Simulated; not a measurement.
A crystal relaxed with r2SCAN has space group I-42d (No. 122) and a = 5.673 Å, c = 11.201 Å.

| atom | site | x | y | z |
| --- | --- | --- | --- | --- |
| Zn | 4a | 0.0000 | 0.0000 | 0.0000 |
| Xx | 8d | 0.2510 | 0.2500 | 0.1250 |
| Ge | 4b | 0.5000 | 0.5000 | 0.0000 |

r2SCAN gives a direct gap of 0.60 eV at Γ. HSE06 gives a direct gap of 1.04 eV at Γ. Meshes: r2SCAN 6×6×6, HSE06 4×4×4.

**Question.** Which element is Xx?
A. As
B. Sb
C. Bi
D. P

**Answer.** A. Xx is As: ZnGeAs₂, ordered on the zincblende lattice (I-42d) with 8 atoms a cell. Zn has 4 As at 2.45 Å; As has 2 Ge at 2.44 Å and 2 Zn at 2.45 Å; Ge has 4 As at 2.44 Å.

The calculation is spin-unpolarised, and the structure need not be a phase that has been made.

Spin-orbit coupling is left out.
